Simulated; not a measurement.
Migration: Li started in the widest void in zincblende BN, 65 atoms, charge +1

Computed with DFT, PBEsol, PAW, plane waves.

Command:

```sh
dft run in.yaml --threads 8 --pin off --max-ram 118750MiB --runs-dir r --events-out ev --progress --plain --backend cuda --devices 0, --max-vram 170GiB
```

The input less its lattice and atoms:

```yaml
crystal:
  symmetry: { detect: false }
kpoints:
  mp_grid: { grid: [1, 1, 1], shift: [0.25, 0.25, 0.25] }
hamiltonian:
  xc: pbesol
total_charge: 1
scf:
  occupations: { method: fermi_dirac, width: 0.01 }
neb:
  images: 5
  f_tol: 0.06
  max_iterations: 90
  relax_end_points: true
```

First end, relaxed:

```
B N Li
1.0
     7.21159    0.00000    0.00000
     0.00000    7.21159    0.00000
     0.00000    0.00000    7.21159
B N Li
32 32 1
Direct
  0.99940 0.99990 0.99910
  0.99777 0.99827 0.49903
  0.99775 0.49985 0.99746
  0.99824 0.50103 0.50024
  0.49935 0.99827 0.99746
  0.50053 0.99874 0.50024
  0.50053 0.50103 0.99795
  0.51007 0.51058 0.50978
  0.24846 0.24896 0.99792
  0.23932 0.23982 0.50907
  0.24956 0.75173 0.99751
  0.24853 0.75129 0.50021
  0.75125 0.25006 0.99749
  0.75079 0.24904 0.50021
  0.74958 0.75010 0.99917
  0.75136 0.75187 0.49914
  0.24846 0.99873 0.24816
  0.24956 0.99831 0.75094
  0.23932 0.50987 0.23903
  0.24853 0.50101 0.75049
  0.75125 0.99831 0.24925
  0.74960 0.99996 0.74929
  0.75078 0.50101 0.24824
  0.75137 0.49995 0.75107
  0.99823 0.24896 0.24814
  0.99781 0.25006 0.75093
  0.99780 0.75175 0.24925
  0.99946 0.75010 0.74929
  0.50936 0.23982 0.23903
  0.50051 0.24903 0.75049
  0.50050 0.75129 0.24824
  0.49943 0.75187 0.75108
  0.12469 0.12519 0.12438
  0.12154 0.12204 0.62785
  0.12153 0.62865 0.12124
  0.12474 0.62537 0.62456
  0.62817 0.12204 0.12124
  0.62487 0.12526 0.62458
  0.62487 0.62537 0.12447
  0.62827 0.62878 0.62798
  0.37469 0.37519 0.12165
  0.37490 0.37540 0.62730
  0.37481 0.87530 0.12399
  0.37481 0.87534 0.62505
  0.87480 0.37533 0.12398
  0.87484 0.37533 0.62504
  0.87481 0.87531 0.12440
  0.87484 0.87534 0.62466
  0.37469 0.12246 0.37438
  0.37483 0.12479 0.87449
  0.37488 0.62810 0.37461
  0.37481 0.62584 0.87455
  0.87480 0.12479 0.37452
  0.87481 0.12519 0.87451
  0.87484 0.62584 0.37452
  0.87484 0.62547 0.87455
  0.12196 0.37519 0.37438
  0.12429 0.37533 0.87449
  0.12429 0.87530 0.37452
  0.12469 0.87531 0.87451
  0.62760 0.37540 0.37459
  0.62534 0.37533 0.87454
  0.62534 0.87534 0.37454
  0.62495 0.87534 0.87455
  0.37487 0.37537 0.37456
```

The last end differs by the jump below and was relaxed too.

Atom 65 (Li) jumps. The converged band:

```csv
image,path length (Å),energy (eV),x of the mover (Å),y (Å),z (Å)
0,0.00,0.000,2.703,2.707,2.701
1,0.28,0.335,2.839,2.842,2.565
2,0.56,1.068,2.993,2.996,2.411
3,0.84,1.470,3.151,3.155,2.252
4,1.12,1.011,3.312,3.316,2.090
5,1.41,0.107,3.470,3.473,1.932
6,1.69,-0.304,3.603,3.607,1.799
```

Highest image (3):

```
B N Li
1.0
     7.21159    0.00000    0.00000
     0.00000    7.21159    0.00000
     0.00000    0.00000    7.21159
B N Li
32 32 1
Direct
  0.99899 0.99949 0.99841
  0.00032 0.00082 0.49892
  0.99680 0.49956 0.99653
  0.99878 0.50142 0.50080
  0.49906 0.99731 0.99653
  0.50092 0.99929 0.50080
  0.49863 0.49913 0.99572
  0.50738 0.50788 0.52187
  0.24640 0.24689 0.99452
  0.25040 0.25090 0.49828
  0.24884 0.75190 0.99735
  0.24648 0.75473 0.50222
  0.75140 0.24933 0.99735
  0.75423 0.24698 0.50222
  0.74852 0.74902 0.00029
  0.75158 0.75208 0.49993
  0.24785 0.99914 0.24777
  0.24976 0.00081 0.74841
  0.22713 0.50703 0.24150
  0.24796 0.50140 0.75001
  0.75216 0.99737 0.24953
  0.75025 0.99956 0.74972
  0.75307 0.49913 0.25019
  0.75229 0.49965 0.75204
  0.99864 0.24835 0.24777
  0.00031 0.25026 0.74841
  0.99685 0.75266 0.24953
  0.99906 0.75075 0.74972
  0.50653 0.22765 0.24150
  0.50090 0.24847 0.75001
  0.49863 0.75356 0.25019
  0.49915 0.75279 0.75204
  0.12393 0.12442 0.12345
  0.12652 0.12702 0.62283
  0.11881 0.62933 0.12054
  0.12402 0.62628 0.62533
  0.62883 0.11931 0.12054
  0.62578 0.12454 0.62533
  0.62219 0.62269 0.12716
  0.62895 0.62945 0.63062
  0.36977 0.37027 0.11325
  0.37650 0.37702 0.62613
  0.37418 0.87548 0.12368
  0.37501 0.87680 0.62570
  0.87497 0.37467 0.12368
  0.87630 0.37551 0.62570
  0.87407 0.87458 0.12437
  0.87573 0.87623 0.62474
  0.37632 0.12372 0.37289
  0.37498 0.12413 0.87300
  0.37028 0.63646 0.37926
  0.37416 0.62613 0.87441
  0.87627 0.12420 0.37437
  0.87567 0.12513 0.87364
  0.87505 0.62616 0.37520
  0.87407 0.62549 0.87530
  0.12322 0.37682 0.37289
  0.12362 0.37548 0.87300
  0.12370 0.87677 0.37437
  0.12463 0.87617 0.87364
  0.63596 0.37078 0.37926
  0.62562 0.37466 0.87441
  0.62566 0.87555 0.37520
  0.62498 0.87456 0.87530
  0.43695 0.43745 0.31230
```

Task: What are the barriers forward and back?

Result: 1.470 eV forward and 1.774 eV back, at the single k point (¼, ¼, ¼) without its symmetry partners and without charge corrections. The two differ because the ends are different sites or relaxed into different distortions; from the lower end the barrier is the larger one. The one k point singles out an axis, so the ends can be distorted along it and jumps that symmetry makes equal can differ. The highest image climbed; that it is a first-order saddle isn't proved.

Time: 13 s of wall time on one NVIDIA GB200 with 8 processor threads, on a host shared with other runs; peak host memory 1.8 GiB.
